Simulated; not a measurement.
# Structure optimisation: calcium, simple cubic

The calculation used an electronic-structure code, DFT, revPBE, plane waves (420 eV) with PAW, scalar-relativistic. (PAW data from PBE, frozen cores regenerated.)

k-point mesh 9×9×9, Fermi-Dirac smearing 0.1 eV, no spin polarisation. Cell and atoms relax.

Starting structure:

```yaml
crystal:
  lattice:
    - [3.61195, 0.00000, 0.00000]
    - [0.00000, 3.61195, 0.00000]
    - [0.00000, 0.00000, 3.61195]
  atoms:
    - { symbol: Ca, position: [0.00000, 0.00000, 0.00000] }
```

Problem. The pressure at the start is -0.2 GPa. By how much does the volume change?

Solution. From 47.12 to 46.31 Å³ per atom, -1.7 %. The final cell has a = 3.591 Å.

Problem. How much energy does the relaxation gain?

Solution. 0.4 meV per atom.

The revPBE relaxation behind this took 2.2 s of wall time on 2 threads of Arm Neoverse V2. The host was shared, and the program was a development build.
